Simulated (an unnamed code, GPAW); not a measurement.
## Si(111) with Li on 25 % of the top atoms and H on the rest: bands and core levels

Aim: core-level components, unfolded bands and work function of Si(111) with Li on 25 % of the top atoms and H on the rest.

Method: DFT, PBE, plane-wave PAW, default files, scalar-relativistic, in the first sound run; inputs show where later runs differ, in the unnamed code and GPAW 26.7.0.

## (1) The starting structure

The cell holds 32 atoms: 1 Li, 7 H and 24 Si. Its edges and angles: a = 7.679 Å, b = 7.679 Å, c = 24.854 Å, α = 90.0°, β = 90.0°, γ = 60.0°. It derives from Si. How the cell was made: terminated face; group: Li; share of top atoms: 0.25; rest: H; oxygen in back bonds: 0; lower face: H. Regions: ad, 4 atoms (1 Li and 3 H); L1, 4 atoms (4 Si); L2, 4 atoms (4 Si); L3, 4 atoms (4 Si); mid, 4 atoms (4 Si); rest, 12 atoms (8 Si and 4 H). Vacuum lies along c.

## (2) Bands by layer

The main run: bands along the zone's path, each state's share in the top and middle regions, the DOS and the planar potential. The cell holds 4 small cells, so the bands are unfolded.

The input, input.yaml:

```yaml
crystal:
  lattice:
    - [7.6791796437, 0.0, 0.0]
    - [3.8395898218, 6.6503646517, 0.0]
    - [0.0, 0.0, 24.8537769138]
  atoms:
    - { symbol: Li, position: [0.0, 0.0, 0.7278760464] }
    - { symbol: H, position: [0.5008185509, -0.0016371019, 0.685228368] }
    - { symbol: H, position: [-0.0016371019, 0.5008185509, 0.685228368] }
    - { symbol: H, position: [0.5008185509, 0.5008185509, 0.685228368] }
    - { symbol: Si, position: [0.0, 0.0, 0.6304226908] }
    - { symbol: Si, position: [0.5012174895, -0.002434979, 0.6240174511] }
    - { symbol: Si, position: [-0.002434979, 0.5012174895, 0.6240174511] }
    - { symbol: Si, position: [0.5012174895, 0.5012174895, 0.6240174511] }
    - { symbol: Si, position: [0.8366469734, 0.3267060533, 0.5941126609] }
    - { symbol: Si, position: [0.3333333333, 0.3333333333, 0.5943886658] }
    - { symbol: Si, position: [0.8366469734, 0.8366469734, 0.5941126609] }
    - { symbol: Si, position: [0.3267060533, 0.8366469734, 0.5941126609] }
    - { symbol: Si, position: [0.8330418231, 0.3339163537, 0.4990596902] }
    - { symbol: Si, position: [0.3333333333, 0.3333333333, 0.4990801526] }
    - { symbol: Si, position: [0.8330418231, 0.8330418231, 0.4990596902] }
    - { symbol: Si, position: [0.3339163537, 0.8330418231, 0.4990596902] }
    - { symbol: Si, position: [0.1665122843, 0.1665122843, 0.4669830044] }
    - { symbol: Si, position: [0.6669754314, 0.1665122843, 0.4669830044] }
    - { symbol: Si, position: [0.1665122843, 0.6669754314, 0.4669830044] }
    - { symbol: Si, position: [0.6666666667, 0.6666666667, 0.4667742416] }
    - { symbol: Si, position: [0.1666666667, 0.1666666667, 0.371925483] }
    - { symbol: Si, position: [0.6666666667, 0.1666666667, 0.371925483] }
    - { symbol: Si, position: [0.1666666667, 0.6666666667, 0.371925483] }
    - { symbol: Si, position: [0.6666666667, 0.6666666667, 0.371925483] }
    - { symbol: Si, position: [0.0, 0.0, 0.34039092] }
    - { symbol: Si, position: [0.5, 0.0, 0.34039092] }
    - { symbol: Si, position: [0.0, 0.5, 0.34039092] }
    - { symbol: Si, position: [0.5, 0.5, 0.34039092] }
    - { symbol: H, position: [0.0, 0.0, 0.281647334] }
    - { symbol: H, position: [0.5, 0.0, 0.281647334] }
    - { symbol: H, position: [0.0, 0.5, 0.281647334] }
    - { symbol: H, position: [0.5, 0.5, 0.281647334] }
kpoints:
  mp_grid: { grid: [3, 3, 1] }
scf:
  occupations: { method: fermi_dirac, width: 0.02 }
  n_extra_bands: 37
hamiltonian:
  xc: pbe
  pseudopotentials: { kind: paw }
output:
  forces: true
  write_potential: true
  volumetric_format: []
  dos:
    projected:
      site_lists:
        adsorbate: [0, 1, 2, 3]
        layer_1: [4, 5, 6, 7]
        layer_2: [8, 9, 10, 11]
        layer_3: [12, 13, 14, 15]
        middle: [16, 17, 18, 19]
        other_layers: [20, 21, 22, 23, 24, 25, 26, 27, 28, 29, 30, 31]
    de: 0.05
    e_range: [-30, 12]
    method: { smearing: { sigma: 0.12, scheme: gaussian } }
  eigenstates:
    kpoints:
      - [0.33333333, -0.33333333, 0.0]
      - [0.25, -0.375, 0.0]
      - [0.16666667, -0.41666667, 0.0]
      - [0.08333333, -0.45833333, 0.0]
      - [0.0, 0.5, 0.0]
      - [-0.08333333, 0.45833333, 0.0]
      # [... 29 more points ...]
      - [0.25, 0.5, 0.0]
      - [0.29166667, -0.41666667, 0.0]
    e_range: [-8.0, 6.0]
    unfold:
      supercell_matrix: [[2, 0, 0], [0, 2, 0], [0, 0, 1]]
      layers:
        axis: 3
        edges: [0.120706, 0.391615, 0.391715, 0.609101, 0.609201, 0.888815]
efield:
  axis: 3
  dipole_correction: true
```

Started as:

```sh
> dft run input.yaml --threads 8 --pin off --max-ram 24576MiB --backend cpu --events-out ev --progress --plain --runs-dir out
```

Numbers of over 12 decimals in the logs are rounded to 6 here.

Log:

```text
scf.n_extra_bands = 37 over 53 filled bands (N_el = 106.0): the run solves 90 bands
Engine: dft, aarch64-unknown-linux-gnu
Pseudopotentials: kind: paw
Pseudopotential: Li, paw, valence charge 3, recommended cutoff 420 eV (normal), Li.paw
Pseudopotential: H, paw, valence charge 1, recommended cutoff 420 eV (normal), H.paw
Pseudopotential: Si, paw, valence charge 4, recommended cutoff 420 eV (normal), Si.paw
Functional definition: PBE
  parameter kappa = 0.804
  parameter beta = 0.066725
  exchange = pbe_x(kappa = kappa, mu = beta*pi^2/3)
  correlation = pbe_c(beta = beta)
Crystal: 32 atoms, lattice volume = 1269.266 Å³
Basis set: ecut = 420 eV, 24761 PW (Γ), exchange–correlation on 108×108×360 points (8 copies of the dense FFT grid, shifted against one another)
Bands: 90, of which v1, the nominal top of the filled ones, is band 53 counted from 1 (52 counted from 0)
Symmetry: 6 space group operations
Space group: P3m1 (ITA 156), of the structure as read, at distance tolerance 1.1e-4 Å
k-points: 3 of 9 (time reversal used)
Non-local potential: Li, projectors of the file, l = 0: 3, l = 1: 2, l = 2: 1
Non-local potential: H, projectors of the file, l = 0: 2, l = 1: 1
Non-local potential: Si, projectors of the file, l = 0: 2, l = 1: 2, l = 2: 2
PAW form: soft (Blöchl's): semilocal exchange-correlation on the pseudo side does not see the compensation charge
PAW one-centre angular grid: Li, 110 points (default); XC on 64 Gauss nodes
PAW one-centre angular grid: H, 110 points (default); XC on 64 Gauss nodes
PAW one-centre angular grid: Si, 110 points (default); XC on 64 Gauss nodes
Initial density: superposition of atomic densities (neutral atoms: chi_scale 0, normalization atom), corrected by the library's trained network
Initial wavefunctions: pseudopotential atomic-orbital guess
Functional: x = pbe(κ = 0.804, μ = 0.219515), c = pbe(β = 0.066725)
SCF iter   1: F=—  HF=-15573.643960 eV  |F-HF|=—  |Δ(HF+E_count)|=         —  Δρ=2.69e-3  dr2=9.67e-1  ethr=1.77e-3  p=0.720 e·Å  D=1.03e-1 V/Å  ΔV_dip=-2.55 eV  dr2_dipole=2.90e-2  V_vac-E_F(+/−)=1.61/4.17 eV  ⟨swp⟩=8.3  Hψ=1622  notcnv=0  defer=25
efield: sawtooth ramp at fractional position 0.9548 (placed from the atoms, in the widest stretch of the axis that holds none; the zero of the levels goes with the place), width 0.1000; the density the first Hamiltonian is built on has a dipole p = 0.720 e·Å; the dipole correction subtracts the counter field D = 1.03e-1 V/Å, which shifts the + side's vacuum level by -2.55 eV against the − side's; the planar-averaged density in the ramp window peaks in size at 4.4e-5 e/Å³
preconditioner: auto → Resta (q_TF=auto, 1.804 Å⁻¹)  ε∞=2.7  [insulator: Δε(μ)=0.436 eV  Ē_g=8.064 eV  σ=0.020 eV  W_gap=1.00  n_scr=134 (ndim 8)  ℏωp=10.6 eV  f_vac=0.511  D(μ)=0.00/eV (n_scr^D=0)  ε∞_Penn≈2.7  vacuum switching on, ρ_ref=4.7e-3 e/Å³]
SCF iter   2: F=—  HF=-15573.534620 eV  |F-HF|=—  |Δ(HF+E_count)|=   1.09e-1  Δρ=1.15e-3  dr2=1.72e-1  ethr=9.12e-4  p=0.629 e·Å  D=8.96e-2 V/Å  ΔV_dip=-2.23 eV  dr2_dipole=5.41e-2  V_vac-E_F(+/−)=1.88/4.11 eV  ⟨swp⟩=3.3  Hψ=367  notcnv=0  defer=89
SCF iter   3: F=—  HF=-15573.511451 eV  |F-HF|=—  |Δ(HF+E_count)|=   2.32e-2  Δρ=5.20e-4  dr2=1.63e-2  ethr=1.62e-4  p=0.752 e·Å  D=1.07e-1 V/Å  ΔV_dip=-2.67 eV  dr2_dipole=1.40e-3  V_vac-E_F(+/−)=1.63/4.30 eV  ⟨swp⟩=3.3  Hψ=303  notcnv=0  defer=89
SCF iter   4: F=—  HF=-15573.511917 eV  |F-HF|=—  |Δ(HF+E_count)|=   4.65e-4  Δρ=2.95e-4  dr2=3.00e-3  ethr=1.53e-5  p=0.751 e·Å  D=1.07e-1 V/Å  ΔV_dip=-2.66 eV  dr2_dipole=1.06e-3  V_vac-E_F(+/−)=1.57/4.23 eV  ⟨swp⟩=2.3  Hψ=308  notcnv=0  defer=90
SCF iter   5: F=—  HF=-15573.513317 eV  |F-HF|=—  |Δ(HF+E_count)|=   1.40e-3  Δρ=8.68e-5  dr2=2.86e-4  ethr=2.83e-6  p=0.792 e·Å  D=1.13e-1 V/Å  ΔV_dip=-2.81 eV  dr2_dipole=3.44e-5  V_vac-E_F(+/−)=1.45/4.26 eV  ⟨swp⟩=2.3  Hψ=273  notcnv=0  defer=90
SCF iter   6: F=—  HF=-15573.513453 eV  |F-HF|=—  |Δ(HF+E_count)|=   1.36e-4  Δρ=2.61e-5  dr2=2.07e-5  ethr=2.70e-7  p=0.802 e·Å  D=1.14e-1 V/Å  ΔV_dip=-2.84 eV  dr2_dipole=2.19e-6  V_vac-E_F(+/−)=1.42/4.26 eV  ⟨swp⟩=2.0  Hψ=318  notcnv=0  defer=90
SCF iter   7: F=—  HF=-15573.513360 eV  |F-HF|=—  |Δ(HF+E_count)|=   9.29e-5  Δρ=7.25e-6  dr2=1.94e-6  ethr=1.95e-8  p=0.803 e·Å  D=1.14e-1 V/Å  ΔV_dip=-2.84 eV  dr2_dipole=9.60e-8  V_vac-E_F(+/−)=1.42/4.26 eV  ⟨swp⟩=2.0  Hψ=335  notcnv=0  defer=90
SCF iter   8: F=—  HF=-15573.513361 eV  |F-HF|=—  |Δ(HF+E_count)|=   1.07e-6  Δρ=2.53e-6  dr2=1.32e-7  ethr=1.83e-9  p=0.803 e·Å  D=1.15e-1 V/Å  ΔV_dip=-2.85 eV  dr2_dipole=2.73e-9  V_vac-E_F(+/−)=1.42/4.26 eV  ⟨swp⟩=2.0  Hψ=314  notcnv=0  defer=90
SCF iter   9: F=-15573.513361 eV  HF=-15573.513361 eV  |F-HF|=3.50e-9  |Δ(HF+E_count)|=   1.94e-7  Δρ=6.85e-7  dr2=1.87e-8  ethr=9.43e-11  p=0.803 e·Å  D=1.15e-1 V/Å  ΔV_dip=-2.85 eV  dr2_dipole=1.12e-10  V_vac-E_F(+/−)=1.42/4.26 eV  ⟨swp⟩=23.7  Hψ=2784  notcnv=0
SCF 1 converged in 9 iterations: F = -15573.513361 eV  dr2 = 1.87e-8
  greatest PAW one-centre occupation: 1.000 electrons in one spin orbital (limit 2), on the Li atom at site 0 (counted from 0), in its partial waves of l = 0
NSCF: frozen V_eff on 37 k-points
efield: sawtooth ramp at fractional position 0.9548 (kept from the solve that this one continues, or follows in the run), width 0.1000; the density the first Hamiltonian is built on has a dipole p = 0.803 e·Å; the dipole correction subtracts the counter field D = 1.15e-1 V/Å, which shifts the + side's vacuum level by -2.85 eV against the − side's; the planar-averaged density in the ramp window peaks in size at 3.1e-6 e/Å³
WARN: The output density's exchange-correlation potential varies sharply where the density is thin. Do not read a vacuum level from v_tot or v_xc, or from such a field of the output density. On a cell that repeats whose density bears no net charge and no dipole along the vacuum's axis use v_es (v_loc + v_h of the components); under efield.dipole_correction with no amplitude use v_es + v_field, which holds any externa [...]
SCF converged after 9 iterations
Free energy (F): -15573.513361 eV
Harris-Foulkes:  -15573.513361 eV  (|F-HF|=3.50e-9)
Internal energy: -15573.513361 eV  (E = F + TS)
E sigma→0 (E₀):  -15573.513361 eV
Fermi energy:    0.814538 eV
Dipole field:    D = 0.114521 V/Å  (p = 0.803300 e·Å, saw-weighted, corrected)
Work function:   Φ+ = 1.4161 eV   Φ− = 4.2625 eV
Levels:          The Fermi level and band energies are counted from a zero that moves with the ramp; work functions are not
--- Per-component energies (eV) ---
  E_band       = -564.675744
  E_kinetic    = 1083.054766
  E_local      = -28853.310743  (includes V_loc(G=0)·N_el)
  E_nonlocal   = 601.684138
  E_hartree    = 13944.271871
  E_xc         = -1394.904539
  E_vxc        = -1212.128793  (∫ρ·V_xc dr)
  E_paw        = -12332.631619  (= ΣΔE_a)
  E_vpaw       = -77.641688  (= ΣTr[D̂ρ^β])
  E_aug_tail   = -0.008615  (compensation charges beyond the density's cutoff)
  E_efield     = 0.045998  (sawtooth field / dipole correction)
  E_vefield    = 5.127190  (∫n·V_field dr)
  E_ewald      = 11378.285383
  E_smearing   = -0.000000  (= −TS)
  E_closure    = 0.000000  (closes the sum)
  Σ components = -15573.513361   (vs F -15573.513361, Δ=0.00e0)
--- Forces (eV/Å), atoms counted from 1 ---
  atom   1  Li    -0.00000000    -0.00000000    -0.00264090
  atom   2  H     -0.00000000     0.00187838     0.00106074
  atom   3  H      0.00162673    -0.00093919     0.00106074
  atom   4  H     -0.00162673    -0.00093919     0.00106074
  atom   5  Si    -0.00000000    -0.00000000     0.00540425
  atom   6  Si     0.00000000    -0.00267777     0.01067504
  atom   7  Si    -0.00231901     0.00133888     0.01067504
  atom   8  Si     0.00231901     0.00133888     0.01067504
  atom   9  Si    -0.00000000     0.00849506    -0.01023863
  atom  10  Si     0.00000000     0.00000000     0.01447535
  atom  11  Si    -0.00735694    -0.00424753    -0.01023863
  atom  12  Si     0.00735694    -0.00424753    -0.01023863
  atom  13  Si     0.00000000    -0.01001654    -0.00161369
  atom  14  Si    -0.00000000    -0.00000000    -0.00337132
  atom  15  Si     0.00867457     0.00500827    -0.00161369
  atom  16  Si    -0.00867457     0.00500827    -0.00161369
  atom  17  Si    -0.00027855    -0.00016082    -0.00515459
  atom  18  Si     0.00027855    -0.00016082    -0.00515459
  atom  19  Si    -0.00000000     0.00032164    -0.00515459
  atom  20  Si     0.00000000     0.00000000     0.01060349
  atom  21  Si     0.01119544     0.00646369    -0.06613857
  atom  22  Si    -0.01119544     0.00646369    -0.06613857
  atom  23  Si     0.00000000    -0.01292738    -0.06613857
  atom  24  Si    -0.00000000    -0.00000000    -0.10372476
  atom  25  Si     0.00000000     0.00000000     0.85948413
  atom  26  Si     0.00000000    -0.00011455     0.84823989
  atom  27  Si    -0.00009920     0.00005727     0.84823989
  atom  28  Si     0.00009920     0.00005727     0.84823989
  atom  29  H     -0.00000000    -0.00000000    -0.77606634
  atom  30  H     -0.00000000     0.00195519    -0.77822894
  atom  31  H      0.00169324    -0.00097759    -0.77822894
  atom  32  H     -0.00169324    -0.00097759    -0.77822894
  max |Σ_I F_I| component: 3.23e-5 eV/Å
--- Band table (eV) ---
  k-point 0: bands = [... 49 lower, -0.0661, -0.0661, 0.3812, 0.3812, 1.2340, 1.4802, 1.4802, 1.5433, ... 33 higher]
  k-point 1: bands = [... 49 lower, -0.6611, -0.5662, -0.3544, -0.0198, 1.4040, 1.6294, 2.1357, 2.1489, ... 33 higher]
  k-point 2: bands = [... 49 lower, -1.3427, -0.8225, -0.7977, -0.2363, 1.5536, 2.3297, 2.4187, 2.7960, ... 33 higher]
```

Run time: 2.5 min. Hardware: 8 threads of Arm Neoverse V1, shared host; peak memory 6.7 GiB; 20 min of CPU time.

Numbers from this step:

```
free energy                                                         : -15573.5134 eV
Fermi energy                                                        : 0.8145 eV
symmetry operations                                                 : 6
gap on the k-mesh                                                   : 0.8527 eV
zero of energy                                                      : valence-band maximum
share of occupied states in no projected shell                      : 0.0113 of the occupied states in the window
ionisation potential, upper face                                    : 1.849 eV
upper vacuum level less the lowest empty level (Kohn–Sham affinity) : 0.9967 eV
ionisation potential, lower face                                    : 4.696 eV
```

A(k,E), total over k along the path and E. Zero: valence-band maximum.

Ten even steps from '0' (0.08 eV⁻¹) to '9' (5.78 eV⁻¹), each cell a mean:
```
222358877679999755443333443322
112322467788998544432233345311
233234457897667653332222245432
543332222235555443344332342235
111111110001321123334454432111
000000011111111111222233210000
000000000112221100000010000000
000000000012331000000000000000
000000001246765321000000000000
000000123567777543321110000000
000111245554235654433333210000
122212443431002333344444443221
432235433300000232223333333334
223454233100000023222222354322
334432331111111112321111124433
665443221000000012233223333556
221111200000000000111111111122
000011000000000000011000000000
000111111111211111111100000000
012121000000000000012210000000
432111211122222111221234444444
000110000000000000001211111000
```
Columns: k along the path (Å⁻¹) from 0 to 2.58; rows upwards: E (eV) from -7.27 to 4.04.

A(k,E), top over k along the path and E. Zero: valence-band maximum.

Ten even steps from '_' (0.03 eV⁻¹) to '@' (1.20 eV⁻¹), each cell a mean:
```
++++++**##@@%%****++**%%%%%%%%##======++**++++****++++++++++
::::==++====**%%##**##%%@@%%##++==++**==========++++**==::::
::--====++++++++##@@@@%%####%%##**================****++--::
**++==++++++==------==++++++++++++++++****==----====::--==++
::::::::::------::....::::::....--++++++++****++++------::::
______....::--==++++==--------==++++====----------....______
______________..::==**######**++--::............____________
____________________..::----....____________________________
________________..::==**##**==--::..________________________
________......::==++####**####**==----::..........__________
______......::--======::..::--==--====----::::::::..________
..::::::....====----::______..--::::::--========----::::::..
--::::..::==--::::::__________..::......::::::::--::::::----
::::::--====::::--..____________::--......::::::::====::::::
::--==++--::----..................::--::............--==--::
****++------::....______________....::----------------==****
::............______________________......::::............::
________....__......__________............__________________
______......::::::::::------::::::::::::....________________
____....::..__________________________..::....______________
::::::::..................................::::------------::
______....______________________________............________
```
Columns: k along the path (Å⁻¹) from 0 to 2.58; rows upwards: E (eV) from -7.27 to 4.04.

A(k,E), middle over k along the path and E. Zero: valence-band maximum.

Values in eV⁻¹, 12 rows by 16 columns, each cell a mean:
```
0.41 0.65 1.23 1.72 1.88 2.01 2.45 2.43 1.66 1.21 0.81 0.81 0.90 1.16 0.99 0.42
1.27 1.08 0.99 1.10 1.40 1.83 1.69 1.75 1.31 0.85 0.93 0.61 0.54 1.09 1.23 1.26
0.36 0.39 0.28 0.20 0.17 0.25 0.76 0.53 0.45 0.82 0.92 1.17 1.27 1.03 0.50 0.38
0.05 0.06 0.06 0.07 0.10 0.15 0.26 0.21 0.14 0.16 0.35 0.55 0.56 0.17 0.07 0.05
0.06 0.07 0.09 0.16 0.33 0.96 1.64 1.36 0.70 0.36 0.17 0.13 0.12 0.09 0.07 0.06
0.12 0.21 0.44 0.64 1.35 1.82 1.78 1.91 1.65 1.15 0.98 0.75 0.69 0.38 0.17 0.12
1.10 0.85 0.87 1.38 1.22 0.92 0.27 0.43 1.09 1.13 1.23 1.37 1.32 1.14 1.03 1.12
0.72 1.15 1.35 0.97 0.88 0.25 0.19 0.20 0.49 0.85 0.65 0.75 0.93 1.35 1.13 0.72
1.25 1.13 0.78 0.83 0.45 0.27 0.26 0.26 0.32 0.67 0.64 0.52 0.47 0.54 1.02 1.24
0.30 0.22 0.57 0.42 0.23 0.19 0.17 0.17 0.21 0.30 0.59 0.21 0.11 0.11 0.16 0.30
0.34 0.66 0.50 0.35 0.29 0.25 0.24 0.24 0.26 0.32 0.44 0.64 0.33 0.30 0.34 0.29
0.86 0.55 0.50 0.36 0.31 0.36 0.38 0.37 0.34 0.32 0.45 0.66 0.92 0.92 0.84 0.92
```
Columns: k along the path (Å⁻¹) from 0 to 2.58; rows upwards: E (eV) from -7.27 to 4.04.

A(k,E), bottom over k along the path and E. Zero: valence-band maximum.

Ten even steps from '0' (0.02 eV⁻¹) to '9' (2.19 eV⁻¹), each cell a mean:
```
212235555469999633222222223212
011111245566665422211111234210
111112233454334322121111133211
221111000113333232223222321112
000000000000110001222333311000
000000000000000000011111100000
000000000000000000000000000000
000000000001321000000000000000
000000000145664221000000000000
000000013455455432211000000000
000011134442113433332222100000
011111433320001232233333321110
211124323200000122111222222122
122443232000000013211111133221
344422421111111112321111113443
665443111000000001133334444456
111000100000000000111111111111
000000000000000000010000000000
000111111112221111111000000000
001121000000000000012110000000
222111111111111111111223333222
000110000000000000001111100000
```
Columns: k along the path (Å⁻¹) from 0 to 2.58; rows upwards: E (eV) from -7.27 to 4.04.

Peaks of A(k,E) at the labelled points: for each region the eleven nearest the zero at most, each over 6 % of that point's highest, less those above the energy where the solved bands run out; weight and spread sum the levels within three half widths or 0.3 eV, so near peaks share levels. Peaks of the spectral function, the first 40 of 122 rows:

| point | weight on | E (eV) | A (1/eV) | weight near the peak | rms spread of levels (eV) |
| --- | --- | --- | --- | --- | --- |
| K | total | -6.57 | 4.2 | 2.015 | 0.029 |
| K | total | -5.23 | 0.349 | 0.066 | 0.04 |
| K | total | -4.39 | 2.275 | 2.056 | 0.199 |
| K | total | -3.95 | 4.78 | 2.923 | 0.145 |
| K | total | -3.27 | 1.848 | 1.632 | 0.301 |
| K | total | -2.95 | 1.685 | 1.043 | 0.162 |
| K | total | -2.29 | 4.334 | 2.035 | 0.049 |
| K | total | 2.43 | 5.195 | 2.833 | 0.143 |
| K | total | 4.15 | 3.162 | 1.984 | 0.173 |
| K | top | -5.25 | 0.1 | 0.03 | 0.038 |
| K | top | -4.39 | 0.373 | 0.562 | 0.174 |
| K | top | -3.97 | 1.117 | 0.664 | 0.139 |
| K | top | -2.95 | 0.417 | 0.163 | 0.06 |
| K | top | -2.31 | 0.706 | 0.331 | 0.078 |
| K | top | -1.75 | 0.224 | 0.089 | 0.102 |
| K | top | -0.63 | 0.15 | 0.061 | 0 |
| K | top | 1.17 | 0.16 | 0.055 | 0 |
| K | top | 1.99 | 0.623 | 0.396 | 0.208 |
| K | top | 2.45 | 1.125 | 0.649 | 0.178 |
| K | top | 4.15 | 1.288 | 0.819 | 0.17 |
| K | middle | -6.59 | 2.571 | 1.237 | 0.028 |
| K | middle | -5.23 | 0.188 | 0.036 | 0.042 |
| K | middle | -4.41 | 1.414 | 1.238 | 0.201 |
| K | middle | -3.97 | 1.786 | 1.047 | 0.148 |
| K | middle | -3.27 | 0.758 | 0.611 | 0.287 |
| K | middle | -2.95 | 0.812 | 0.459 | 0.162 |
| K | middle | -2.29 | 2.779 | 1.317 | 0.044 |
| K | middle | 2.43 | 3.054 | 1.634 | 0.127 |
| K | middle | 4.15 | 0.925 | 0.58 | 0.179 |
| K | bottom | -6.55 | 1.042 | 0.487 | 0.006 |
| K | bottom | -3.91 | 2.054 | 1.209 | 0.135 |
| K | bottom | -3.27 | 0.903 | 0.677 | 0.262 |
| K | bottom | -2.29 | 0.859 | 0.386 | 0.029 |
| K | bottom | 2.45 | 1.024 | 0.549 | 0.126 |
| K | bottom | 4.13 | 0.945 | 0.583 | 0.172 |
| Γ | total | -3.59 | 1.828 | 0.844 | 0.067 |
| Γ | total | -1.51 | 1.458 | 0.494 | 0.042 |
| Γ | total | -0.83 | 6.078 | 4.553 | 0.191 |
| Γ | total | -0.45 | 5.488 | 6.547 | 0.344 |
| Γ | total | -0.01 | 4.975 | 3.983 | 0.224 |

(Part 1 of 3 ends here.)

[Logs are printed without paths, hosts, clocks, repeated set-up lines and the standing remarks that a program may print on its own settings, such as how far it seeks lower states.]

[Hosts, paths, dates, database ids (printed as entryN), source tags and the programs' standing remarks are cut or masked in the printed files.]

[Maps of the electrostatic potential energy from the unnamed code leave out the sawtooth potential of an applied field or a dipole correction, so their vacuum need not be flat; work functions include it.]
